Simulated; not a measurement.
# HfPd: the cost of one run

Program: an electronic-structure code. Level of theory: DFT PBE, scalar-relativistic, plane waves, PAW. These are calculated values, not measurements.

## Step 1: The starting structure

Symmetry: Pm-3m, No. 221, cubic system. Conventional cell: a = 3.306 Å, b = 3.306 Å, c = 3.306 Å, α = 90.00°, β = 90.00°, γ = 90.00°. Hf (site symmetry m-3m) has 8 Pd at 2.86 Å as nearest neighbours. Pd (site symmetry m-3m) is surrounded by 8 Hf at 2.86 Å.

Coordinates:

```
CELL_PARAMETERS angstrom
3.30558 0.00000 0.00000
0.00000 3.30558 0.00000
0.00000 0.00000 3.30558
ATOMIC_POSITIONS crystal
Hf 0.00000 0.00000 0.00000
Pd 0.50000 0.50000 0.50000
```

This is candidate A: structure listed in a database for this formula (Pm-3m, No. 221).

(A quick probe on a coarse mesh, which set the mesh and smearing, is not shown.)

## Step 3: Full relaxation (candidate A)

File input.yaml:

```yaml
crystal:
  lattice:
    - [3.30558441, 0.0, 0.0]
    - [0.0, 3.30558441, 0.0]
    - [0.0, 0.0, 3.30558441]
  atoms:
    - { symbol: Hf, position: [0.0, 0.0, 0.0] }
    - { symbol: Pd, position: [0.5, 0.5, 0.5] }
basis:
  ecutwfc: 420
kpoints:
  mp_grid: { grid: [16, 16, 16] }
hamiltonian:
  xc: pbe
scf:
  occupations: { method: gaussian, width: 0.1 }
output:
  forces: true
  stress: true
  eigenvalues: true
relax:
  adjacent_minimum: "off"
  f_tol: 0.01
  max_steps: 80
  cell: { stress_tol: 0.05 }
```

Run with:

```sh
> dft run input.yaml --threads 1 --pin off --max-ram 2560MiB --backend cpu --events-out ev --progress --plain --runs-dir out
```

Q: Estimate wall time and peak memory on 1 thread of Intel Xeon 6975P-C (Granite Rapids), shared host.

About 23 s, with a peak of 0.49 GiB.
